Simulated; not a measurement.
LaAs, LaSb, LaBi: one prototype (rocksalt), with As, Sb, Bi on the same site. Each was relaxed with r2SCAN in a PAW code, and the gaps are read on those cells (d direct, i indirect). (Simulation; no magnetic order is allowed.)

```
compound  a (Å)        gap, PBE (eV)     gap, r2SCAN (eV)    gap, PBE+SOC (eV)
    LaAs  6.204  none (overlap 0.17)       0.08 i (Γ → X)  none (overlap 0.26)
    LaSb  6.563  none (overlap 0.36)  none (overlap 0.15)  none (overlap 0.44)
    LaBi  6.660  none (overlap 0.39)  none (overlap 0.17)  none (overlap 0.52)
```

From LaAs to LaSb, a changes by +0.359 Å. From LaSb to LaBi, a changes by +0.097 Å.

Only the levels marked +SOC include spin-orbit coupling.

Overlapping bands make a metal at that level, for which these meshes are coarse; small forces, stresses and energy differences are uncertain.

Run times: 15 timed runs behind this (inputs of 2 atoms) took 0.58 to 17 s of wall time each (median 3 s), on 2 to 4 threads of Arm Neoverse N1 or Intel Xeon 6975P-C (Granite Rapids), where recorded. Some hosts were shared, so the times are rough. The program was a development build.
